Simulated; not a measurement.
# Screening candidate structures of IrCl₄

These are results of DFT PBE, scalar-relativistic, plane waves, PAW, not measurements. Each cell gets a short relaxation within its symmetry: 420 eV, a coarse mesh through Γ, smearing of 0.15 eV, at most 16 steps to 0.08 eV/Å and 0.8 GPa. Magnetic atoms start with parallel moments. Energies are free energies per atom, good to about 0.1 eV/atom between metallic cells, end volumes are rough, and groups of ends are read at 0.1 Å.

The candidates are structure types from databases with the species swapped, cells proposed by chemical analogy and random cells on Wyckoff sites, with guessed sizes. Not shown: 5 further candidates, unfinished, in doubt or set aside.

| # | made from | sites | V start (Å³/atom) |
| --- | --- | --- | --- |
| 1 | HoAu4 cell (I4/m) | Ir 2a; Cl 8h | 22.7 |
| 2 | OsCl4 cell (Cmmm) | Ir 2a; Cl 4j, 4g | 23.4 |
| 3 | random sites (P6/mmm) | Ir 1b; Cl 3f, 1a | 28.4 |
| 4 | random sites (P6mm) | Ir 1a; Cl 3c, 1a | 30.7 |
| 5 | random sites (P4mm) | Ir 1b; Cl 4f | 31.1 |
| 6 | random sites (Cmmm) | Ir 2a; Cl 8o | 29.8 |
| 7 | random sites (R-3m) | Ir 3a; Cl 9e, 3b | 26.2 |
| 8 | random sites (Pmmm) | Ir 1f; Cl 4z | 25.3 |
| 9 | SnF4 cell (I4/mmm) | Ir 2a; Cl 4e, 4c | 22.6 |
| 10 | random sites (R-3m) | Ir 3b; Cl 9d, 3a | 26.9 |
| 11 | random sites (Pm-3m) | Ir 1a; Cl 3c, 1b | 30.6 |
| 12 | random sites (P6/mmm) | Ir 1a, 1b; Cl 6k, 2d | 30.8 |
| 13 | proposed by analogy (Cmmm) | Ir 2a; Cl 4i, 4h | 24.6 |
| 14 | random sites (P4/mbm) | Ir 2d; Cl 8j | 31.7 |
| 15 | proposed by analogy (I4/mmm) | Ir 2a; Cl 4e, 4c | 24.6 |
| 16 | random sites (P4/nmm) | Ir 2c; Cl 8i | 26.5 |
| 17 | random sites (F-43m) | Ir 4c; Cl 16e | 26.8 |
| 18 | random sites (P3m1) | Ir 1a; Cl 3d, 1a | 27.7 |
| 19 | SrGa4 cell (I4/mmm) | Ir 2a; Cl 4e, 4d | 26.0 |

Problem. Rank the ends, and say which starts fall together.

Solution. The lowest end has space group Cmmm (No. 65) and 27.6 Å³/atom; candidates 2 and 13 both fall into it. The lowest start before relaxing, candidate 13, is one of them.

```
 #  E start (eV/atom)  E end (eV/atom)  end group  V end (Å³/atom)       finished  same end as
13               0.02             0.00       Cmmm             27.6            yes            -
 2               0.02             0.00       Cmmm             26.5            yes           13
15               0.26             0.25     I4/mmm             27.0            yes            -
 9               0.27             0.25     I4/mmm             26.1            yes           15
 6               1.24             0.25       Cmmm             42.9            yes            -
16               1.42             0.31     P4/nmm             28.1  stopped early            -
 5               2.88             0.53       P4mm             41.2  stopped early            -
 1               1.56             0.60       I4/m             25.8            yes            -
14               2.81             0.71     P4/mmm             26.1  stopped early            -
 4               1.44             0.72     P6/mmm             24.0            yes            -
 8               2.74             0.99       Pmmm             22.8  stopped early            -
18               3.53             1.13       P6mm             31.2  stopped early            -
12               2.16             1.17     P6/mmm             30.2            yes            -
19               2.19             1.18     I4/mmm             26.0  stopped early            -
 7               1.57             1.47       R-3m             29.9            yes            -
10               1.49             1.47       R-3m             29.2            yes            7
 3               3.24             1.48     P6/mmm             24.2  stopped early            -
11               1.70             1.52      Pm-3m             22.9            yes            -
17               5.16             1.93      F-43m             25.4            yes            -
```

Energies count from the lowest end; groups are read at 0.1 Å. Cells stopped early, at the step cap or the time limit, are upper bounds. Ends are matched loosely, so a merged end can be a slightly distorted copy, and ends listed apart can be strained forms of one structure.

No dispersion correction is applied, so the spacing and binding between layers, chains or molecules are poorly described (Cmmm at 27.6 Å³/atom, I4/mmm, Cmmm at 42.9 Å³/atom, I4/m), and this can change margins and order among such cells. Spin–orbit coupling, which can matter for Ir, is left out. Other magnetic orders may lie lower. The runs shown took about 18 CPU minutes on Intel(R) Xeon(R) 6975P-C (Granite Rapids), a shared host. Some candidate types were left out of the draw beforehand, so a known form may be missing.
